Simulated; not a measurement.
All numbers below come from DFT PBE, scalar-relativistic, plane waves, PAW. Settings: cutoff 420 eV, Γ-centred meshes spaced at most about 0.3 Å⁻¹, and about 0.25 Å⁻¹ or finer for metals (2π included), Gaussian smearing. No spin polarisation.

Temperature and zero-point effects are left out.

Compare these two cells of Ca3TlRh, each relaxed at this level.

A.

```
Ca Tl Rh
1.0
     7.85445    0.00000    0.00000
    -3.92723    6.80215    0.00000
     0.00000    0.00000    5.66849
Ca Tl Rh
6 2 2
Direct
  0.82318 0.64637 0.75000
  0.35363 0.17682 0.75000
  0.82318 0.17682 0.75000
  0.17682 0.35363 0.25000
  0.64637 0.82318 0.25000
  0.17682 0.82318 0.25000
  0.66667 0.33333 0.25000
  0.33333 0.66667 0.75000
  0.00000 0.00000 0.00000
  0.00000 0.00000 0.50000
```

B.

```
Ca Tl Rh
1.0
     8.26095    0.00000    0.00000
    -4.13048    7.15420    0.00000
     0.00000    0.00000    5.02432
Ca Tl Rh
6 2 2
Direct
  0.36167 0.27225 0.75000
  0.91058 0.63833 0.75000
  0.72775 0.08942 0.75000
  0.63833 0.72775 0.25000
  0.08942 0.36167 0.25000
  0.27225 0.91058 0.25000
  0.66667 0.33333 0.25000
  0.33333 0.66667 0.75000
  0.00000 0.00000 0.50000
  0.00000 0.00000 0.00000
```

Question: Which is lower in energy, and by how much?

Answer: B is lower, by 33 meV/atom. A has space group P6_3/mmc (No. 194), 30.3 Å³/atom and no gap on its mesh; B has space group P6_3/m (No. 176), 29.7 Å³/atom and no gap. Counting all near atoms (those within 1.25 times the shortest distance at each site; a plus sign parts nearer from farther groups), A has Ca 2, Tl 6+6, Rh 8 and B has Ca 2+7, Tl 9, Rh 2+6. In A, Ca has 2 Rh at 2.79 Å, 2 Tl at 3.54 Å, 6 Ca at 3.69–3.72 Å and 2 Tl at 3.93 Å; Tl is surrounded by 6 Ca at 3.54 Å and 6 Ca at 3.93 Å; Rh has 6 Ca at 2.79 Å and 2 Rh at 2.83 Å. In B, Ca has 2 Rh at 2.97 Å, 3 Tl at 3.38–3.41 Å and 4 Ca at 3.68 Å; Tl has 9 Ca at 3.38–3.41 Å; around Rh lie 2 Rh at 2.51 Å and 6 Ca at 2.97 Å. Origin: A, invented; B, invented, then shaken at random and relaxed again.

These runs have no spin–orbit coupling, which can matter for Tl. Cells relaxed within their symmetry can be saddle points.
